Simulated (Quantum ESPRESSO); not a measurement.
Runs of Quantum ESPRESSO 7.5 on Ni2C. The cell holds a slab with vacuum, 6 atoms: a = 2.492 Å, b = 2.492 Å, c = 21.152 Å, α = 90.00°, β = 90.00°, γ = 120.00°. The cell was built by a generator and needn't be a form met in nature.

```csv
level,gap on the mesh (eV),moment (μB),largest force (eV/Å)
rev-vdW-DF2,none,(a),0.48
PBE,none,2.75,0.39
optB86b-vdW,none,2.67,0.48
PBE+D3(BJ),none,2.75,0.46
```

Alike in all rows: task single point; potentials or basis SSSP 1.3 efficiency PBE; spin collinear, ferromagnetic start; cell as given; k mesh 10 × 10 × 1; cutoff (eV) 748; smearing cold 0.15 eV.

Estimate the missing entries.

(a) 2.65.

Caveats: the potentials were made for another functional, which shifts forces and pressure (some runs).

A gap of «none» marks a metal or a gap under the smearing width.

Cost: 4 timed runs behind this (inputs of 6 atoms) took 8.8 to 28 min of wall time each, on one thread of various AMD EPYC and Intel Xeon processors. The hosts were shared with other jobs.
